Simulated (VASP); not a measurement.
**SnS in VASP: one cell, several levels of theory**

What does VASP give for SnS (zincblende), under +3.6 % equal strain in all directions, the cell held fixed? Runs: PBE, r2SCAN. The results are then set beside those of the unnamed code for the same cell. This is a trial cell built on a prototype, not taken from a measured structure, and it needn't be the compound's ground state.

Code: VASP 6.6.1. PAW datasets, plane waves. Computed, not measured; no magnetism was allowed, and the structure may never have been made.

### 1 Starting point

The cell comes from an earlier relaxation with r2SCAN in another program.

The symmetry is F-43m (No. 216, cubic); a = 6.717 Å in the conventional setting, 37.88 Å³ an atom. Around Sn lie 4 S at 2.91 Å; around S lie 4 Sn at 2.91 Å.

Coordinates:

```cif
data_structure
_symmetry_space_group_name_H-M 'P 1'
_symmetry_Int_Tables_number 1
_cell_length_a 4.7495
_cell_length_b 4.7495
_cell_length_c 4.7495
_cell_angle_alpha 60.000
_cell_angle_beta 60.000
_cell_angle_gamma 60.000
_cell_volume 75.76
loop_
_atom_site_label
_atom_site_type_symbol
_atom_site_fract_x
_atom_site_fract_y
_atom_site_fract_z
_atom_site_occupancy
Sn1 Sn 0.00000 0.00000 0.00000 1
S1 S 0.25000 0.25000 0.25000 1
```

### 2 PBE at this geometry

File INCAR:

```
ENCUT = 520.000000
SIGMA = 0.020000
EDIFF = 1.00e-07
GGA = PE
PREC = Accurate
IBRION = -1
ISIF = 2
ISMEAR = -1
NBANDS = 17
NELM = 120
NSW = 0
LASPH = .TRUE.
LCHARG = .FALSE.
LWAVE = .FALSE.
LREAL = .FALSE.
```

File KPOINTS:

```
KPOINTS created by Atomic Simulation Environment
0
Gamma
8 8 8
0 0 0
```

File KPOINTS_OPT:

```
special points
6
Reciprocal
0.0000000000 0.0000000000 0.0000000000 1
-0.5000000000 -0.5000000000 0.0000000000 1
-0.3750000000 -0.3750000000 0.2500000000 1
-0.3750000000 0.0000000000 0.3750000000 1
0.0000000000 0.0000000000 0.5000000000 1
-0.5000000000 -0.2500000000 0.2500000000 1
```

File POSCAR:

```
Sn S
 1.0000000000000000
     0.0000000000000000    3.3583901554000000    3.3583901554000000
     3.3583901554000000    0.0000000000000000    3.3583901554000000
     3.3583901554000000    3.3583901554000000    0.0000000000000000
 Sn  S
   1   1
Cartesian
  0.0000000000000000  0.0000000000000000  0.0000000000000000
  1.6791950776999998  1.6791950776999998  1.6791950776999998
```

Potentials: the recommended PBE PAW datasets, 20 valence electrons in the neutral cell.

Launch:

```
$ mpirun -np 1 vasp_std
```

Printed to the terminal (iteration lines stand in OSZICAR):

```text
POSCAR found type information on POSCAR SnS
 POSCAR found :  2 types and       2 ions
 LDA part: xc-table for (Slater+PW92), standard interpolation
 POSCAR, INCAR and KPOINTS ok, starting setup
 FFT: planning ... GRIDC
 FFT: planning ... GRID_SOFT
 FFT: planning ... GRID
 WAVECAR not read
 entering main loop
 Start KPOINTS_OPT (optional k-point list driver)
k-point batch [1-6\6]
```

OSZICAR:

```text
N       E                     dE             d eps       ncg     rms          rms(c)
DAV:   1     0.133138717861E+03    0.13314E+03   -0.95289E+03   995   0.128E+03
DAV:   2     0.662157308786E+01   -0.12652E+03   -0.12258E+03  1043   0.324E+02
DAV:   3    -0.842618495998E+01   -0.15048E+02   -0.14920E+02  1179   0.999E+01
DAV:   4    -0.890841612486E+01   -0.48223E+00   -0.48173E+00  1254   0.196E+01
DAV:   5    -0.892328697805E+01   -0.14871E-01   -0.14870E-01  1391   0.326E+00    0.500E+00
DAV:   6    -0.824512587410E+01    0.67816E+00   -0.22530E+00  1387   0.676E+00    0.350E+00
DAV:   7    -0.825131080588E+01   -0.61849E-02   -0.14739E-01  1054   0.178E+00    0.202E+00
DAV:   8    -0.825407730379E+01   -0.27665E-02   -0.20993E-02  1124   0.131E+00    0.251E-01
DAV:   9    -0.825389208693E+01    0.18522E-03   -0.51550E-03  1300   0.440E-01    0.145E-01
DAV:  10    -0.825490220272E+01   -0.10101E-02   -0.11662E-03  1042   0.185E-01    0.351E-02
DAV:  11    -0.825500145550E+01   -0.99253E-04   -0.12364E-04  1195   0.721E-02    0.129E-02
DAV:  12    -0.825501819306E+01   -0.16738E-04   -0.21611E-05  1014   0.448E-02    0.515E-03
DAV:  13    -0.825502044967E+01   -0.22566E-05   -0.42456E-06  1182   0.108E-02    0.233E-03
DAV:  14    -0.825502053686E+01   -0.87188E-07   -0.83234E-07  1014   0.628E-03
   1 F= -.82550205E+01 E0= -.82550205E+01  d E =-.143766E-06
       N       E                     dE             ncg
DAV:   1     0.656105437553E+03   -0.33724E+04      204
DAV:   2    -0.100250569545E+03   -0.75636E+03      220
DAV:   3    -0.186477339513E+03   -0.86227E+02      256
DAV:   4    -0.188940325107E+03   -0.24630E+01      261
DAV:   5    -0.189022723839E+03   -0.82399E-01      301
DAV:   6    -0.189023918795E+03   -0.11950E-02      268
DAV:   7    -0.189024019672E+03   -0.10088E-03      310
DAV:   8    -0.189024020192E+03   -0.52008E-06      269
DAV:   9    -0.189024020203E+03   -0.11190E-07      215
```

The lines after F= are the extra pass for the points of KPOINTS_OPT, at fixed density; their E is not a total energy.

Parts of OUTCAR:

```text
k-points           NKPTS =     29   k-points in BZ     NKDIM =     29   number of bands    NBANDS=     17

   NELECT =      20.0000    total number of electrons

   dimension x,y,z NGX =    36 NGY =   36 NGZ =   36
   dimension x,y,z NGXF=    72 NGYF=   72 NGZF=   72

  energy-cutoff  :      520.00
  volume of cell :       75.76
      direct lattice vectors                 reciprocal lattice vectors
     0.000000000  3.358390155  3.358390155    -0.148880856  0.148880856  0.148880856
     3.358390155  0.000000000  3.358390155     0.148880856 -0.148880856  0.148880856
     3.358390155  3.358390155  0.000000000     0.148880856  0.148880856 -0.148880856

 k-points in reciprocal lattice and weights: KPOINTS created by Atomic Simulation Env
   0.00000000  0.00000000  0.00000000       0.002
   0.12500000  0.00000000  0.00000000       0.016
   0.25000000  0.00000000  0.00000000       0.016
   0.37500000  0.00000000  0.00000000       0.016
   0.50000000  0.00000000  0.00000000       0.008
   0.12500000  0.12500000  0.00000000       0.012
   0.25000000  0.12500000  0.00000000       0.047
   0.37500000  0.12500000  0.00000000       0.047
[... 21 more k-points ...]

 E-fermi :   2.7856

 k-point     1 :       0.0000    0.0000    0.0000
  band No.  band energies     occupation
      1     -19.0296      2.00000
      2     -19.0296      2.00000
      3     -19.0296      2.00000
      4     -19.0236      2.00000
      5     -19.0236      2.00000
      6      -9.8465      2.00000
      7      -2.5329      2.00000
      8       0.5439      2.00000
      9       0.5439      2.00000
     10       0.5439      2.00000
     11       4.4760      0.00000
     12       4.4760      0.00000
     13       4.4760      0.00000
     14       7.9763      0.00000
     15      10.4478      0.00000
     16      10.4478      0.00000
     17      11.7200      0.00000

 k-point     2 :       0.1250    0.0000    0.0000
  band No.  band energies     occupation
      1     -19.0299      2.00000
      2     -19.0292      2.00000
      3     -19.0292      2.00000
      4     -19.0235      2.00000
      5     -19.0235      2.00000
      6      -9.7895      2.00000
      7      -2.8166      2.00000
      8       0.4705      2.00000
      9       0.4705      2.00000
     10       0.6755      2.00000
     11       4.4146      0.00000
     12       4.6076      0.00000
     13       4.6076      0.00000
     14       8.5341      0.00000
     15      10.0162      0.00000
     16      10.0162      0.00000
     17      11.3147      0.00000

 k-point     3 :       0.2500    0.0000    0.0000
  band No.  band energies     occupation
      1     -19.0306      2.00000
      2     -19.0284      2.00000
      3     -19.0284      2.00000
      4     -19.0232      2.00000
      5     -19.0232      2.00000
      6      -9.6427      2.00000
      7      -3.4071      2.00000
      8       0.3108      2.00000
      9       0.3108      2.00000
     10       0.7948      2.00000
     11       4.6391      0.00000
     12       4.8776      0.00000
     13       4.8776      0.00000
     14       9.3091      0.00000
     15       9.7846      0.00000
     16       9.7846      0.00000
     17      11.2783      0.00000

 k-point     4 :       0.3750    0.0000    0.0000
  band No.  band energies     occupation
      1     -19.0313      2.00000
      2     -19.0279      2.00000
      3     -19.0279      2.00000
      4     -19.0225      2.00000
      5     -19.0225      2.00000
      6      -9.4798      2.00000
      7      -3.9298      2.00000
      8       0.1700      2.00000
      9       0.1700      2.00000
     10       0.7490      2.00000
     11       5.0722      0.00000
     12       5.0722      0.00000
     13       5.2571      0.00000
     14       9.3879      0.00000
     15      10.1781      0.00000
     16      10.1781      0.00000
     17      11.1420      0.00000

 k-point     5 :       0.5000    0.0000    0.0000
  band No.  band energies     occupation
      1     -19.0316      2.00000
      2     -19.0278      2.00000
      3     -19.0278      2.00000
      4     -19.0222      2.00000
      5     -19.0222      2.00000
      6      -9.4065      2.00000
      7      -4.1363      2.00000
      8       0.1161      2.00000
      9       0.1161      2.00000
     10       0.7052      2.00000
     11       5.1293      0.00000
     12       5.1293      0.00000
     13       5.6341      0.00000
     14       9.4770      0.00000
     15      10.4514      0.00000
     16      10.7498      0.00000
     17      10.7498      0.00000

 k-point     6 :       0.1250    0.1250    0.0000
  band No.  band energies     occupation
      1     -19.0305      2.00000
      2     -19.0287      2.00000
      3     -19.0287      2.00000
      4     -19.0238      2.00000
      5     -19.0232      2.00000
      6      -9.7704      2.00000
      7      -2.8944      2.00000
      8       0.3485      2.00000
      9       0.3485      2.00000
     10       0.9313      2.00000
     11       4.0842      0.00000
     12       4.8041      0.00000
     13       4.8041      0.00000
     14       8.7100      0.00000
     15       9.3010      0.00000
     16      10.6143      0.00000
     17      12.0940      0.00000

 k-point     7 :       0.2500    0.1250    0.0000
  band No.  band energies     occupation
      1     -19.0312      2.00000
      2     -19.0280      2.00000
      3     -19.0279      2.00000
      4     -19.0238      2.00000
      5     -19.0228      2.00000
      6      -9.6528      2.00000
      7      -3.3466      2.00000
      8       0.1294      2.00000
      9       0.1657      2.00000
     10       1.2242      2.00000
     11       3.9935      0.00000
     12       5.1159      0.00000
     13       5.1345      0.00000
     14       8.7966      0.00000
     15       9.6146      0.00000
     16      10.5245      0.00000
     17      11.8418      0.00000

[... the tables of k-points 8 to 29 left out ...]

  Total       -1.2315778     -1.2315778     -1.2315778     -0.0000000     -0.0000000     -0.0000000
  in kB      -26.0464774    -26.0464774    -26.0464774     -0.0000000     -0.0000000     -0.0000000
  external PRESSURE =     -26.0464774 kB  Pullay stress =       0.0000000 kB

 POSITION                                       TOTAL-FORCE (eV/Angst)
 -----------------------------------------------------------------------------------
      0.00000      0.00000      0.00000        -0.000000     -0.000000     -0.000000
      1.67920      1.67920      1.67920         0.000000      0.000000      0.000000
 -----------------------------------------------------------------------------------
    total drift:                               -0.000000     -0.000000     -0.000000

  FREE ENERGIE OF THE ION-ELECTRON SYSTEM (eV)
  ---------------------------------------------------
  free  energy   TOTEN  =        -8.2550205369 eV

  energy  without entropy=       -8.2550203931  energy(sigma->0) =       -8.25502046
```

Hardware: 1 MPI rank of Intel Xeon 6975P-C, shared host.

The levels at the points of KPOINTS_OPT are read from vasprun.xml.

Near the gap, in eV above the top of the last filled band v; c is the band after it:

| point | v−1 | v | c | c+1 |
| --- | --- | --- | --- | --- |
| Γ | -2.02 | -2.02 | 1.92 | 1.92 |
| X | -3.04 | -0.46 | 0.44 | 4.23 |
| U | -2.87 | -0.36 | 1.42 | 3.44 |
| K | -2.87 | -0.36 | 1.42 | 3.44 |
| L | -2.44 | -1.86 | 2.57 | 2.57 |
| W | -3.22 | 0.00 | 1.95 | 2.30 |

Gap with PBE: 0.44 eV, valence top at W, conduction bottom at X. Least direct gap: 0.90 eV. The pressure is -2.60 GPa; the forces vanish within 0.01 eV/Å.

(Continued in part 2 of 2.)

Wall times with 2 atoms in the input: PBE single point, 15 s; r2SCAN single point, 64 s. They ran on one MPI rank of Intel Xeon 6975P-C. The times give a sense of scale, and aren't a controlled comparison. The machines were shared with other jobs.
